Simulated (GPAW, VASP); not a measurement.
Given: the input of a run of VASP 6.6.1 on NiSe2. The cell comes from a database or a generator and needn't be the stable form of this composition.

Contents of INCAR:

```
PREC     = Accurate       # precision mode
ENCUT    = 520            # plane-wave cutoff, eV
EDIFF    = 1E-7           # SCF threshold, eV
ISMEAR   = 0              # smearing method
SIGMA    = 0.05           # smearing width, eV
LREAL    = F              # projectors in reciprocal space
LASPH    = T              # aspherical terms in the spheres
NELM     = 100            # most SCF steps
ALGO     = Normal         # electronic algorithm
ISIF     = 2              # what is computed and relaxed
LWAVE    = F              # write WAVECAR
LCHARG   = T              # write CHGCAR
ISPIN    = 2              # spin polarisation
MAGMOM   = 1 0 0          # initial moments
LORBIT   = 11             # projections on sites
LMAXMIX  = 4              # l up to which the mixer works
LDAU     = T              # DFT+U
LDAUTYPE = 2            
LDAUL    = 2 -1           # shell
LDAUU    = 3 0            # U, eV
LDAUJ    = 0 0          
LDAUPRINT= 1            
METAGGA  = R2SCAN         # meta-GGA
LMIXTAU  = T            
LELF     = T              # ELF
LVHAR    = T
```

File KPOINTS:

```
Automatic mesh
0
Gamma
  6 6 6
```

Contents of POSCAR:

```
NiSe2
1.0
    0.0000000000      2.9480161900      2.9480161900
    2.9480161900      0.0000000000      2.9480161900
    2.9480161900      2.9480161900      0.0000000000
Ni Se
1 2
Direct
    0.0000000000      0.0000000000      0.0000000000
    0.2500000000      0.2500000000      0.2500000000
    0.7500000000      0.7500000000      0.7500000000
```

Potentials or basis: VASP PAW PBE potentials, release 64 (Ni, Se).

Run with:

```bash
$ cat potpaw_PBE.64/Ni/POTCAR potpaw_PBE.64/Se/POTCAR > POTCAR
$ mpirun -np 1 vasp_std > vasp.out
```

Question: Set up the same calculation for GPAW 26.7.0 (ASE script). Potentials or basis there: GPAW PAW data sets (gpaw-data 1.2.1), cutoff 600 eV.

Answer: As run (cutoffs and basis follow the program's own potentials, and thresholds, step limits or extra output files can differ):

Contents of run.py:

```python
from ase.dft.bandgap import bandgap
from ase.io import read, write
from ase.units import Bohr, GPa
from gpaw import GPAW, PW
from gpaw.elf import elf_from_dft_calculation

atoms = read('POSCAR')
atoms.set_initial_magnetic_moments([1.0, 0.0, 0.0])

calc = GPAW(mode=PW(600),
            xc='MGGA_X_R2SCAN+MGGA_C_R2SCAN',
            kpts={'size': (6, 6, 6), 'gamma': True},
            occupations={'name': 'methfessel-paxton', 'order': 0, 'width': 0.05},
            setups={'Ni': ':d,3.0'},
            nbands=26,
            convergence={'density': 1e-05, 'energy': 1e-05},
            maxiter=150,
            txt='gpaw.txt')
atoms.calc = calc
energy = atoms.get_potential_energy()
forces = atoms.get_forces()
stress = atoms.get_stress()
calc.write('gs.gpw')
write('result.traj', atoms)
print(f'Energy: {energy:.6f} eV')
print('Forces (eV/A):')
print(forces.round(4))
print('Stress (GPa):', (stress / GPa).round(3))
print('Moments:', calc.get_magnetic_moments().round(3))
print('Fermi level:', round(calc.get_fermi_level(), 4), 'eV')
print(f'Gap: {bandgap(calc)[0]:.4f} eV, direct: {bandgap(calc, direct=True)[0]:.4f} eV')

# fields on the real-space grid
write('density.cube', atoms, data=calc.get_pseudo_density() * Bohr**3)
write('potential.cube', atoms, data=calc.get_electrostatic_potential())
write('spin.cube', atoms, data=(calc.get_pseudo_density(spin=0) - calc.get_pseudo_density(spin=1)) * Bohr**3)
write('elf.cube', atoms, data=elf_from_dft_calculation(calc).data)
```

The input POSCAR:

```
NiSe2
1.0
    0.0000000000      2.9480161900      2.9480161900
    2.9480161900      0.0000000000      2.9480161900
    2.9480161900      2.9480161900      0.0000000000
Ni Se
1 2
Direct
    0.0000000000      0.0000000000      0.0000000000
    0.2500000000      0.2500000000      0.2500000000
    0.7500000000      0.7500000000      0.7500000000
```

Potentials or basis: GPAW PAW data sets (gpaw-data 1.2.1), pw.

The run is started by

```sh
$ OMP_NUM_THREADS=1 python run.py
```

Both were run:

|  | VASP | GPAW |
| --- | --- | --- |
| Pressure | 6.8 GPa | 9.3 GPa |
| Net moment | 1.00 μB per cell | 1.08 μB per cell |

The potentials hold 22 and 28 valence electrons a cell.

VASP's potentials were made for PBE. GPAW's potentials were made for PBE.

The magnetic state is the one that the start led to; the real crystal's order can differ.

How U acts hangs on each program's projectors.

Pressure is positive in compression.

Wall times: r2SCAN+U single point in GPAW, 95 s on one thread of Arm Neoverse V2. The hosts were shared, so the times are rough.
